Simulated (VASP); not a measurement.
## Si: single point with PBEsol

Crystal: Si.

```
CELL_PARAMETERS angstrom
1.50038 0.86624 1.86401
-1.50038 0.86624 1.86401
0.00000 -1.73249 1.86401
ATOMIC_POSITIONS crystal
Si 0.00000 0.00000 0.00000
```

The cell was built by a generator and needn't be a form met in nature.

- Program: VASP 6.6.1
- Task: single point
- Functional: PBEsol
- Potentials or basis: VASP PAW PBE potentials, release 64 (Si)
- Cutoff: 520 eV
- k mesh: 6 × 6 × 6
- Occupations: gaussian, width 0.1 eV
- Spin: no spin polarisation
- Dipole correction: no
- Further INCAR settings: ALGO = Normal; EDIFF = 1e-06; NBANDS = 8

| Item | Value |
| --- | --- |
| Pressure | 0.0 GPa |
| Band gap on the k mesh | none (metal or under the smearing width) |

Stress tensor (GPa, compression positive):
```
-0.12  0.00  0.00
 0.00 -0.12  0.00
 0.00  0.00  0.23
```

Levels at points of the mesh, in eV from the Fermi level:
```
           k point  band 1  band 2  band 3  band 4  band 5
(0.00, 0.00, 0.00)  -14.28    9.03    9.03    9.26    9.26
(0.50, 0.00, 0.00)   -8.51   -7.17    9.47    9.51   10.48
(0.50, 0.50, 0.00)   -5.04   -4.14    0.25    2.86    7.90
(0.50, 0.50, 0.50)   -4.90   -3.22    4.67    4.67    8.13
```

Run time: 2.2 s on 1 thread of Intel(R) Xeon(R) Platinum 8488C (Sapphire Rapids) (shared host), peak memory 0.11 GiB.

Caveat: the k mesh is coarse (spacing up to 0.44 Å⁻¹), so the values aren't converged; the PAW data sets were made with another functional, which shifts forces and pressure a little.
